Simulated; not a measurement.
Input

```yaml
crystal:
  lattice:
    - [5.4506074456, 0.0, 0.0]
    - [0.0, 5.4506074456, 0.0]
    - [0.0, 0.0, 5.4506074456]
  atoms:
    - { symbol: Ga, position: [1.0, 1.0, 1.0] }
    - { symbol: Ga, position: [0.5, 0.5, 0.5] }
    - { symbol: Ga, position: [0.25, 0.0, 0.5] }
    - { symbol: Ga, position: [0.75, 0.0, 0.5] }
    - { symbol: Ga, position: [0.5, 0.25, 1.0] }
    - { symbol: Ga, position: [0.5, 0.75, 1.0] }
    - { symbol: Ga, position: [1.0, 0.5, 0.25] }
    - { symbol: Ga, position: [1.0, 0.5, 0.75] }
hamiltonian:
  xc: rpbe
  pseudopotentials:
    kind: paw
    paw:
      Ga: "pseudopotentials/Ga.paw"
basis:
  ecutwfc: 420
  fft_grid_basis: typed
kpoints:
  mp_grid: { grid: [6, 6, 6], shift: [0, 0, 0] }
magnetization:
  spin_polarized: false
scf:
  occupations: { method: fermi_dirac, width: 0.1 }
```

and its output:

```
Engine: dft, aarch64-unknown-linux-gnu
Pseudopotentials: kind: paw
Pseudopotential: Ga, paw, valence charge 13, recommended cutoff 420 eV (normal) 
Functional definition: RPBE
  parameter kappa = 0.804
  parameter beta = 0.06672455060314922
  exchange = rpbe_x(kappa = kappa, mu = beta*pi^2/3)
  correlation = pbe_c(beta = beta)
Crystal: 8 atoms, lattice volume = 161.933 Å³
Basis set: ecut = 420 eV, 3119 PW (Γ)
Bands: 60, of which v1, the nominal top of the filled ones, is band 52 counted from 1 (51 counted from 0)
Symmetry: 48 space group operations
Space group: Pm-3n (ITA 223), of the structure as read, at distance tolerance 5.5e-5 Å
k-points: 20 of 216
Non-local potential: Ga, projectors of the file, l = 0: 2, l = 1: 2, l = 2: 3, l = 3: 1
PAW form: soft (Blöchl's): semilocal exchange-correlation on the pseudo side does not see the compensation charge
PAW frozen core: Ga, regenerated for the run's functional, and the local potential with it (the file was generated under x = pbe(κ = 0.804, μ = 0.2195149727645171), c = pbe(β = 0.06672455060314922))
PAW one-centre angular grid: Ga, 590 points (default); XC on 64 Gauss nodes
Initial density: superposition of atomic densities (neutral atoms: chi_scale 0, normalization atom), corrected by the library's trained network
Initial wavefunctions: pseudopotential atomic-orbital guess
Functional: x = rpbe, c = pbe(β = 0.06672455060314922)
SCF iter   1: F=—  HF=-30308.492174 eV  |F-HF|=—  |Δ(HF+E_count)|=         —  Δρ=5.28e-3  dr2=1.61e-2  ethr=1.77e-3  ⟨swp⟩=5.7  Hψ=3973  notcnv=0
SCF iter   2: F=—  HF=-30308.485462 eV  |F-HF|=—  |Δ(HF+E_count)|=   6.71e-3  Δρ=2.02e-3  dr2=4.52e-3  ethr=1.55e-5  ⟨swp⟩=2.0  Hψ=2212  notcnv=0
SCF iter   3: F=—  HF=-30308.484679 eV  |F-HF|=—  |Δ(HF+E_count)|=   7.83e-4  Δρ=1.37e-3  dr2=1.86e-3  ethr=4.34e-6  ⟨swp⟩=2.0  Hψ=2220  notcnv=0
SCF iter   4: F=—  HF=-30308.484452 eV  |F-HF|=—  |Δ(HF+E_count)|=   2.26e-4  Δρ=1.89e-4  dr2=8.30e-5  ethr=1.79e-6  ⟨swp⟩=1.9  Hψ=1297  notcnv=0
SCF iter   5: F=—  HF=-30308.484448 eV  |F-HF|=—  |Δ(HF+E_count)|=   4.68e-6  Δρ=5.34e-5  dr2=3.14e-6  ethr=7.98e-8  ⟨swp⟩=2.9  Hψ=2321  notcnv=0
SCF iter   6: F=—  HF=-30308.484446 eV  |F-HF|=—  |Δ(HF+E_count)|=   1.26e-6  Δρ=2.19e-5  dr2=5.75e-7  ethr=3.02e-9  ⟨swp⟩=2.0  Hψ=2231  notcnv=0
SCF iter   7: F=—  HF=-30308.484446 eV  |F-HF|=—  |Δ(HF+E_count)|=   3.78e-7  Δρ=1.08e-5  dr2=1.22e-7  ethr=5.53e-10  ⟨swp⟩=2.0  Hψ=2239  notcnv=0
SCF iter   8: F=-30308.484446 eV  HF=-30308.484446 eV  |F-HF|=1.98e-9  |Δ(HF+E_count)|=   3.74e-8  Δρ=2.11e-6  dr2=7.02e-9  ethr=9.62e-11  ⟨swp⟩=3.0  Hψ=2985  notcnv=0
SCF 1 converged in 8 iterations: F = -30308.484446 eV  dr2 = 7.02e-9
SCF converged after 8 iterations
Free energy (F): -30308.484446 eV
Harris-Foulkes:  -30308.484446 eV  (|F-HF|=1.98e-9)
Internal energy: -30308.350341 eV  (E = F + TS)
E sigma→0 (E₀):  -30308.417394 eV
Entropy (-TS):   -0.134105 eV (-16.763 meV/atom)
Fermi energy:    8.924664 eV
--- Per-component energies (eV) ---
  E_band       = -355.436142
  E_kinetic    = 910.039605
  E_local      = -14693.890456  (includes V_loc(G=0)·N_el)
  E_nonlocal   = 3376.053458
  E_hartree    = 6873.738072
  E_xc         = -552.446432
  E_vxc        = -459.106432  (∫ρ·V_xc dr)
  E_paw        = -15927.986172  (= ΣΔE_a)
  E_vpaw       = -3236.001772  (= ΣTr[D̂ρ^β])
  E_aug_tail   = -0.000642  (compensation charges beyond the density's cutoff)
  E_ewald      = -10292.865218
  E_core_change = -0.992558  (= ΣΔE_core)
  E_smearing   = -0.134105  (= −TS)
  E_closure    = -0.000000  (closes the sum)
  Σ components = -30308.484446   (vs F -30308.484446, Δ=0.00e0)
```

Launched by

```sh
dft run input.yaml --threads 4 --pin off --max-ram 8192MiB --backend cpu --events-out ev --progress --plain --runs-dir out
```

On 4 threads of Arm Neoverse N1 (shared host) this took about 5.1 s of wall time and 19 s of CPU time, with 0.58 GiB at the peak.
